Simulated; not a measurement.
This input for EuAs in the WC-type structure was spoiled on purpose:

```yaml
crystal:
  lattice:
    - [4.390866596501, -2.886753511178e-11, 0.0]
    - [-2.195433298226, 3.802602017213, 0.0]
    - [0.0, 0.0, 3.4962667346]
  atoms:
    - { symbol: Eu, position: [-3.700743415525e-17, 0.0, 0.0], spin: 2.0 }
    - { symbol: As, position: [0.6666666666667, 0.3333333333333, 0.5] }
basis:
  ecutwfc: 420
  ecutrho_ratio: 4
kpoints:
  mp_grid: { grid: [10, 10, 10] }
hamiltonian:
  xc: pbe
scf:
  occupations: { method: gaussian, width: 0.05 }
  max_iter: 50
output:
  forces: true
  stress: true
```

Launched as:
```sh
dft run input.yaml --threads 2 --pin off --max-ram 2662MiB --backend cpu --events-out ev --progress --plain --runs-dir out
```

Task: What is wrong with it?

Result: A moment without spin polarisation. Against the sound input: magnetization: {"spin_polarized": true} → null; crystal.atoms[0].spin: 2.0 (the cap on iterations is only a precaution).

What the program printed:

```
Error: inconsistent input (magnetization.spin_polarized): false but per-atom `spin:`, `per_species`, `initial_magnetization`, `magnetic_field`, or `spin_locking` is set
```

The input was refused before any iteration. It ran for 0.02 s on 2 threads of Arm Neoverse V2 (shared host), peak memory 0.03 GiB. The run before the change (PBE, 420 eV, 10×10×10 mesh) gave:

| run | P (GPa) | gap on the mesh (eV) | cell moment (μB) | largest force component (eV/Å) |
| --- | --- | --- | --- | --- |
| sound | 0.0 | metal | 6.60 | 0.000 |

This is a trial structure; measured cells of the compound in the Crystallography Open Database are in space group P-62m.

Of that run: Without a U the 4f levels of Eu lie too near the Fermi level, so their share of the states there, and what hangs on it, is overstated. For an f⁶ shell, the formal count of Eu here, Hund's rules give L = S = 3 and J = 0, a non-magnetic ion. Spin-polarised DFT, with or without U, favours a large spin moment instead, a known failure, so moments and magnetic energies here aren't predictions.
